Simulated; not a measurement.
Method: DFT PBE, scalar-relativistic, plane waves, PAW. All cells share a 420 eV cutoff and Γ-centred k meshes spaced at most about 0.3 Å⁻¹ (about 0.25 or finer for metals, 2π included). No spin polarisation.

All energies are static (0 K, no zero-point motion).

Question: Which of these relaxed structures of LaAl₂N₃ is the lowest in energy?
A.

```
CELL_PARAMETERS angstrom
3.85980 0.00000 0.00000
0.00000 3.85980 0.00000
0.00000 0.00000 6.35230
ATOMIC_POSITIONS crystal
La 0.50000 0.50000 0.43973
Al 0.50000 0.00000 0.92981
Al 0.00000 0.50000 0.92981
N 0.50000 0.00000 0.64312
N 0.00000 0.50000 0.64312
N 0.00000 0.00000 0.03610
```

B.

```
CELL_PARAMETERS angstrom
2.92773 1.69033 4.14436
-2.92773 1.69033 4.14436
0.00000 -3.38065 4.14436
ATOMIC_POSITIONS crystal
La 0.00000 0.00000 0.00000
Al 0.78019 0.78019 0.78019
Al 0.21981 0.21981 0.21981
N 0.00000 0.50000 0.00000
N 0.50000 0.00000 0.00000
N 0.00000 0.00000 0.50000
```

Answer: B. The other, A, lies 163 meV/atom higher. Forms: B R-3m; A P4mm. Counting N atoms around Al and La (those within 1.25 times the shortest such distance or 1.15 times the sum of covalent radii; a plus sign parts nearer from farther groups): B has La 6, Al 3; A has La 4, Al 1+2. Both come from invented guesses. The lowest form computed isn't among them: it has La and Al ordered on rock salt sites, space group P-3m1 (No. 164), 11.4 Å³/atom and lies 0.50 eV/atom below the best shown.

Cells relaxed within their symmetry can be saddle points. Some structure types and database cells were kept out of the candidates from the start, so a known form may be missing.
